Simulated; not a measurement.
## Gap and volume across the diamond alloy of Si and Ge

Calculated with an electronic-structure code (density functional theory, PAW, plane waves); no spin–orbit coupling unless a column names it. Quasirandom supercells of 64 atoms; x is the share of Ge. The table shows one arrangement for each x. Volume and atoms (shape held) relaxed with PBEsol at the single k point (½, ½, ½); gaps are single points at Γ of the supercell, onto which other points of the small cell's zone fold.

At some x further arrangements ran; their HSE06 gaps differ by up to 0.05 eV.

An indirect band minimum needn't fold onto Γ of this cell; where it doesn't, the gap shown is wider than the crystal's.

```tsv
x	volume per atom (Å³)	HSE06 gap (eV)
0.438	21.19	1.19
0.562	21.51	1.12
0.625	21.69	1.13
0.750	22.06	1.03
0.812	22.24	1.00
0.875	22.44	0.93
0.938	22.65	0.88
```

Question: Estimate the HSE06 gap and the volume of a cell at x = 0.688.

Answer: A line between the neighbours at x = 0.625 and 0.750 gives 1.08 eV. A straight line through the volumes, 19.88 + 2.92·x, gives 21.89 Å³. The run gave 1.11 eV and 21.87 Å³ per atom.

The gap narrows and the cell expands as Ge replaces Si. The one reversal in the gap, between x = 0.562 and 0.625, is too small to distinguish from the effect of atomic arrangement, as is the miss of the interpolated gap at x = 0.688. Volume is much less sensitive to arrangement and follows composition almost linearly, because the longer Ge bonds are accommodated within the same tetrahedral network.

Ge's valence s level lies deep for its size because the filled 3d shell screens the nuclear charge incompletely. This lowers conduction states with strong s character, at L and especially at Γ, more than the X-like states that form the band edge in Si-rich alloys. The faster fall of the gap towards Ge probably reflects this, but the gaps alone don't identify the conduction valley or locate a crossover. Spin–orbit coupling would raise the valence band edge more as the Ge share grows, making the overall decline somewhat steeper.

Cost: 20 of the runs behind this (inputs of 64 atoms) needed 5 s to 2.1 min of wall time each (median 22 s), on 7 to 8 threads of Arm Neoverse V2 (where recorded), plus one NVIDIA GB300 GPU for 16 of the runs. Some hosts were shared, and the program was a development build.
